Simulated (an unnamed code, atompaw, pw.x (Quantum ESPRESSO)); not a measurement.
**What a changed setting does to a pw.x run (bcc Zr)**

Potential: PAW, atompaw 4.2.0.5, PBEsol; core [Ar] 3d10, reference 4s2 4p6 4d2 5s2 5p0; waves: 4s (bound): rc 1.60 bohr; 5s (bound): rc 2.35 bohr; 4p (bound): rc 1.80 bohr; 5p (bound, empty): rc 2.35 bohr; 4d (bound): rc 1.80 bohr; 4d channel at 0.25 Ry: rc 1.80 bohr; local part: bessel scheme, radius 2.05 bohr; core correction: smooth core density matched at 1.40 bohr; augmentation: sinc compensation charge, radius 1.95 bohr; PAW radius 2.35 bohr; waves and projectors: custom rrkj vanderbiltortho.

The reference run (k-mesh 13³, cutoffs 55/550 Ry, Fermi–Dirac 0.01 Ry, mixing_beta 0.4, conv_thr 1e-9, no spin) gives -0.23 GPa at 22.176 Å³/atom, where all-electron LAPW gives -0.86 GPa. This run, with its own iteration cap, changes nbnd to 4, a wrong or extreme entry chosen on purpose.

```
&control
  calculation='scf', prefix='x', pseudo_dir='./', outdir='./tmp', tstress=.true., disk_io='none'
/
&system
  ibrav=0, nat=1, ntyp=1, ecutwfc=55, ecutrho=550, nbnd=4,
  occupations='smearing', smearing='fd', degauss=0.01
/
&electrons
  conv_thr=1e-09, mixing_beta=0.4, electron_maxstep=70
/
ATOMIC_SPECIES
Zr 1.0 Zr.UPF
CELL_PARAMETERS angstrom
  -1.76986880 1.76986880 1.76986880
  1.76986880 -1.76986880 1.76986880
  1.76986880 1.76986880 -1.76986880
ATOMIC_POSITIONS crystal
Zr 0.0000 0.0000 0.0000
K_POINTS automatic
13 13 13 0 0 0
```

```bash
pw.x < Zr.scf.in > Zr.scf.out
```

Q: How does the run end?

A: It stops with "setup: too few bands". There must be at least as many bands as half the electrons, and more with smearing.

```
Error in routine setup (1):
     too few bands
```

The run took about 0.6 s on one core of a shared host (Intel(R) Xeon(R) Platinum 8488C, 96 threads, 744 GiB, load 50).

The version of Quantum ESPRESSO was 7.5.
